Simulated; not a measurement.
## What DFT gives for TiB

```
CELL_PARAMETERS angstrom
2.73417 0.00000 0.00000
0.00000 2.73417 0.00000
0.00000 0.00000 2.73417
ATOMIC_POSITIONS crystal
Ti 0.50000 0.50000 0.50000
B 0.00000 0.00000 0.00000
```

Level: PBE, no spin polarisation; 420 eV; 12×12×12 Γ-centred mesh; fermi-dirac occupations (width 0.1 eV); the program, fixed geometry.

Q: Give the Bader charges.

A: Bader charges in e: Ti +1.16, B -1.16. In the mean Ti gives up most and B takes most.

Q: Is it stable against the elements?

A: 0.02 eV an atom against the elements' usual phases (free molecules for gases, crystals otherwise, with no correction for O₂ or N₂), too near zero to call. Relaxing would lower it.

Q: Are the atoms at rest?

A: The forces vanish by the symmetry of the sites.

Q: Is there a gap?

A: It is a metal, with about 2.7 states/eV a cell as the mean within 0.25 eV of the Fermi level, mostly Ti d (77 %) and B p (18 %).

Origin: a known structure type with other elements, at an estimated volume, so it need not be a known compound. Caveats: many states at the Fermi level without spin polarisation, so a magnetic state may lie lower.

Cost: the run behind this (2 atoms in its input) took 9.8 s of wall time on one thread (processor not recorded). The program was a development build.
